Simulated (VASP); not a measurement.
Crystal: CeS.

```
Ce S
1.0
     0.00000    2.88300    2.88300
     2.88300    0.00000    2.88300
     2.88300    2.88300    0.00000
Ce S
1 1
Cartesian
  2.8830 2.8830 2.8830
  0.0000 0.0000 0.0000
```

The cell comes from a database or a generator and needn't be the stable form of this composition.

Base run:

```yaml
Program: VASP 6.6.1
Functional: LDA
Potentials_or_basis: VASP PAW LDA potentials, release 64 (Ce, S)
Cutoff: 520 eV
k_mesh: 6 × 6 × 6
Occupations: gaussian, width 0.05 eV
Spin: collinear spin, ferromagnetic start
Starting_moments: "[1.0, 0.0] μB"
Hubbard_terms: Ce f U = 3 eV
```

Its results: pressure -6.4 GPa.

The run is repeated on the same cell with these changes: further incar settings from ALGO = Normal; EDIFF = 1e-07 to ALGO = Normal; EDIFF = 1e-06; NBANDS = 20; fixed moment from none to 0 μB. What comes out?

Pressure -9.2 GPa.

Caveats: the magnetic or orbital state may not be the lowest; the total moment is fixed, so each spin has its own Fermi level (some runs).

Of two timed runs behind this (LDA+U single point; inputs of 2 atoms), the shorter took 35 s of wall time and the longer 37 s, on one MPI rank of AMD EPYC 9R14 (Zen 4). Launch command: `mpirun -np 1 vasp_std > vasp.out`. The hosts were shared with other jobs.
